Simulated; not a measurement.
# Co, fcc: geometry optimisation

Level of theory: DFT, RPBE, plane waves (420 eV) with PAW, scalar-relativistic. The PAW files were generated under PBE, with cores re-solved for the functional.

k-point mesh 15×15×15, Fermi-Dirac smearing 0.05 eV, starting moments 1.70 μB. Cell and atoms relax.

Starting structure:

```cif
data_structure
_symmetry_space_group_name_H-M 'P 1'
_symmetry_Int_Tables_number 1
_cell_length_a 2.5019
_cell_length_b 2.5019
_cell_length_c 2.5019
_cell_angle_alpha 60.000
_cell_angle_beta 60.000
_cell_angle_gamma 60.000
_cell_volume 11.07
loop_
_atom_site_label
_atom_site_type_symbol
_atom_site_fract_x
_atom_site_fract_y
_atom_site_fract_z
_atom_site_occupancy
Co1 Co 0.00000 0.00000 0.00000 1
```

Problem. The pressure at the start is 2.7 GPa. By how much does the volume change?

Solution. From 11.07 to 11.22 Å³ per atom, 1.3 %. The final cell has a = 3.554 Å.

Problem. How much energy does the relaxation gain?

Solution. 1.2 meV per atom.

Problem. Which magnetic state does it end in?

Solution. ferromagnetic, net 1.68 μB per atom; moments 1.76 μB.

Cost: the RPBE relaxation behind this needed 5.7 s (wall time) on 2 threads of AMD EPYC 7B13 (Zen 3). The host was shared, and the program was a development build.
